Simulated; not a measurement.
An ordered 8-atom cell of Al4SbP3 on the wurtzite lattice (Pm) at its r2SCAN geometry, run in a plane-wave code at 3 levels of theory. Values at 0 K without nuclear motion; no magnetic order is allowed, and the phase may be a hypothetical one.

The PBE+SOC input:
```yaml
crystal:
  lattice:
    - [6.5520145537, 0.0, 0.0015324284]
    - [0.0, 3.9823172021, 0.0]
    - [0.001627212, 0.0, 6.9058213162]
  atoms:
    - { symbol: P, position: [-0.0033020506, 0.0, 0.3255356537] }
    - { symbol: P, position: [0.0007746519, 0.5, 0.8404123055] }
    - { symbol: P, position: [0.4985019005, 0.5, 0.1701469072] }
    - { symbol: Sb, position: [0.5056252602, 0.0, 0.6634381075] }
    - { symbol: Al, position: [0.3626875216, 0.0, 0.311577022] }
    - { symbol: Al, position: [0.361865083, 0.5, 0.8566654573] }
    - { symbol: Al, position: [0.8674467227, 0.5, 0.1663571229] }
    - { symbol: Al, position: [0.9064009106, 0.0, 0.6658674239] }
kpoints:
  mp_grid: { grid: [4, 6, 4] }
  band_path:
    path:
      - [0.0, 0.0, 0.0]
      - [0.0, -0.5, 0.0]
      - [0.0, -0.5, -0.5]
      - [0.0, 0.0, -0.5]
      - [-0.5, 0.0, -0.5]
      - [-0.5, -0.5, -0.5]
      - [-0.5, -0.5, 0.0]
      - [-0.5, 0.0, 0.0]
    npoints: 1
hamiltonian:
  xc: pbe
scf:
  occupations: { method: fermi_dirac, width: 0.02 }
  n_extra_bands: 12
magnetization:
  noncollinear: true
  spin_orbit: true
output:
  forces: true
  stress: true
  eigenvalues: true
```

Main results, then, where recorded, the levels near the gap in eV from the Fermi energy (columns number the bands from 0), one row a point of the path (Γ, Z, D, B, A, E, C₂, Y₂):
```
Crystal: 8 atoms, lattice volume = 180.188 Å³
Symmetry: 2 space group operations + 2 with time reversal
Magnetic group: BNS 6.19 (UNI 26)
```
```
Basis set: ecut = 420 eV, 3523 PW (Γ)
k-points: 40 of 96 (time reversal used)
SCF 1 converged in 9 iterations: F = -10907.605935 eV  dr2 = 8.07e-9
Free energy (F): -10907.605935 eV
Fermi energy:    6.648706 eV
--- Forces (eV/Å), atoms counted from 1 ---
  atom   1  P     -0.01934      0.00000    -0.00379
  atom   2  P     -0.03443      0.00000      0.00327
  atom   3  P       0.02627      0.00000      0.02905
  atom   4  Sb      0.00744      0.00000    -0.02326
  atom   5  Al    -0.01905      0.00000    -0.04847
  atom   6  Al    -0.02963      0.00000      0.04514
  atom   7  Al    -0.00312      0.00000      0.00613
  atom   8  Al      0.07187      0.00000    -0.00807
--- Stress (GPa, compression-positive) ---
        1.213858       0.000000       0.003460
        0.000000       1.282592       0.000000
        0.003463       0.000000       1.289367
  P = ⅓ Tr σ = 1.2619 GPa (12.619 kbar)
```
```tsv
band_34	band_35	band_36	band_37	band_38	band_39	band_40	band_41	band_42	band_43	band_44	band_45	band_46	band_47
-2.070	-2.070	-1.368	-1.368	-0.968	-0.968	-0.376	-0.376	0.459	0.459	0.568	0.568	1.435	1.435
-3.204	-3.204	-3.154	-3.154	-2.969	-2.969	-2.613	-2.613	1.304	1.304	1.491	1.491	3.188	3.188
-3.303	-3.303	-3.022	-3.022	-2.141	-2.141	-1.686	-1.686	0.376	0.376	0.625	0.625	1.959	1.959
-2.280	-2.280	-2.118	-2.118	-1.644	-1.644	-0.647	-0.647	0.995	0.995	1.191	1.191	2.033	2.033
-2.755	-2.755	-2.673	-2.673	-2.645	-2.645	-1.046	-1.046	1.229	1.229	1.382	1.382	1.471	1.471
-3.076	-3.076	-2.632	-2.632	-2.248	-2.248	-2.034	-2.034	0.613	0.613	0.815	0.815	0.901	0.901
-3.029	-3.029	-2.790	-2.790	-2.689	-2.689	-1.940	-1.940	1.429	1.429	1.550	1.550	1.902	1.902
-2.173	-2.173	-2.131	-2.131	-1.207	-1.207	-0.655	-0.655	0.758	0.758	0.796	0.796	1.176	1.176
```

With PBE+SOC the valence top lies at Γ and the conduction bottom at D, 0.75 eV higher; the smallest vertical gap, at Γ, is 0.83 eV.

Problem. Another run on the same cell gave
```
Basis set: ecut = 500 eV, 4593 PW (Γ)
k-points: 40 of 96 (time reversal used)
SCF 1 converged in 7 iterations: F = -10942.764978 eV  dr2 = 1.69e-8
Free energy (F): -10942.764978 eV
Fermi energy:    6.128952 eV
--- Forces (eV/Å), atoms counted from 1 ---
  atom   1  P       0.00155      0.00000      0.00068
  atom   2  P     -0.00130      0.00000    -0.00072
  atom   3  P       0.00007      0.00000    -0.00131
  atom   4  Sb    -0.00140      0.00000      0.00218
  atom   5  Al    -0.00015      0.00000    -0.00110
  atom   6  Al      0.00183      0.00000      0.00053
  atom   7  Al    -0.00106      0.00000      0.00118
  atom   8  Al      0.00038      0.00000    -0.00145
--- Stress (GPa, compression-positive) ---
        0.000038       0.000000      -0.003760
        0.000000      -0.006959       0.000000
       -0.003770       0.000000      -0.001270
  P = ⅓ Tr σ = -0.0027 GPa (-0.027 kbar)
```
```tsv
band_17	band_18	band_19	band_20	band_21	band_22	band_23
-1.747	-0.958	-0.584	0.000	1.163	1.423	2.317
-2.905	-2.837	-2.653	-2.307	1.955	2.156	3.973
-3.003	-2.685	-1.812	-1.354	1.075	1.321	2.715
-1.952	-1.799	-1.260	-0.257	1.715	1.932	2.904
-2.459	-2.367	-2.325	-0.666	1.974	2.125	2.214
-2.779	-2.261	-1.845	-1.812	1.333	1.545	1.635
-2.739	-2.444	-2.402	-1.604	2.186	2.297	2.683
-1.839	-1.821	-0.798	-0.295	1.484	1.539	2.026
```
Which level of theory and mesh gave it?

Solution. It is r2SCAN, on 4×6×4; the blocks that differ from the first input, but for the band path:
```yaml
hamiltonian:
  xc: r2scan
scf:
  occupations: { method: fixed }
  n_extra_bands: 6
```
(magnetization left out)
The r2SCAN gap is indirect, 1.07 eV (Γ to D), below the direct gap of 1.16 eV at Γ. The mean stress is close to zero (0.00 GPa).

Problem. Another run on the same cell gave
```
Basis set: ecut = 420 eV, 3523 PW (Γ)
k-points: 12 of 16
SCF 1 stopped early in 5 iterations: F = -10905.080225 eV  dr2 = 7.01e-6
SCF 2 stopped early in 7 iterations: F = -10912.930774 eV  dr2 = 1.51e-6
hybrid outer 1: dexx = +1.347e-2 eV, tail = 2.33e-5 eV
SCF 3 converged in 5 iterations: F = -10912.930726 eV  dr2 = 9.05e-10
hybrid outer 2: dexx = +4.755e-7 eV, tail = 4.71e-9 eV, Δε = 1.58e-3 eV, ΔF = 3.72e-3 eV/Å
Free energy (F): -10912.930726 eV
Fermi energy:    5.874507 eV
--- Forces (eV/Å), atoms counted from 1 ---
  atom   1  P     -0.01007      0.00000      0.00849
  atom   2  P     -0.03698      0.00000    -0.01034
  atom   3  P       0.00837      0.00000      0.00351
  atom   4  Sb    -0.02725      0.00000    -0.00300
  atom   5  Al      0.01194      0.00000      0.03299
  atom   6  Al      0.04784      0.00000    -0.01488
  atom   7  Al      0.00015      0.00000    -0.00210
  atom   8  Al      0.00594      0.00000    -0.01460
--- Stress (GPa, compression-positive) ---
       -0.326045       0.000000      -0.002319
        0.000000       0.174253       0.000000
       -0.002317       0.000000      -0.429586
  P = ⅓ Tr σ = -0.1938 GPa (-1.938 kbar)
```
```tsv
band_17	band_18	band_19	band_20	band_21	band_22	band_23
-1.821	-0.979	-0.591	0.000	1.489	1.682	2.610
-3.045	-2.969	-2.758	-2.382	2.332	2.537	4.406
-3.135	-2.771	-1.898	-1.391	1.391	1.647	3.075
-2.024	-1.874	-1.286	-0.272	2.072	2.275	3.248
-2.570	-2.474	-2.403	-0.696	2.326	2.500	2.582
-2.926	-2.367	-1.888	-1.861	1.647	1.863	1.955
-2.856	-2.539	-2.517	-1.634	2.533	2.647	3.005
-1.908	-1.897	-0.818	-0.310	1.808	1.854	2.333
```
Which level of theory and mesh gave it?

Solution. It is HSE06, judged by the exchange loop and the size of the gap (a near hybrid could fit too), on 2×4×2; the blocks that differ from the first input, but for the band path:
```yaml
kpoints:
  mp_grid: { grid: [2, 4, 2] }
hamiltonian:
  xc: hse06
scf:
  occupations: { method: fixed }
  n_extra_bands: 6
```
(magnetization left out)
The HSE06 gap is indirect, 1.39 eV (Γ to D), below the direct gap of 1.49 eV at Γ. The mean stress, -0.2 GPa, is small, and the program warns that its thresholds are loose for a hybrid's stress.

The hybrids run on coarser meshes, which limits their stresses and small splittings of levels.

Totals of different functionals, or with and without spin-orbit coupling, can't be compared.

Only the levels marked +SOC include spin-orbit coupling.

Time and hardware: 6 timed runs behind this (inputs of 8 atoms) took 14 to 68 s of wall time each (median 45 s), on 4 threads of Arm Neoverse V1. Among them: PBE band structure, 14 s; r2SCAN single point, 14 s; PBE relaxation, 40 s; r2SCAN relaxation, 57 s; HSE06 single point, 68 s. Launch command: `dft run input.yaml --threads 4 --pin off --max-ram 6451MiB --backend cpu --events-out ev --progress --plain --runs-dir out`. The times give a sense of scale, and aren't a controlled comparison. The hosts were shared with other jobs. The program was a development build.
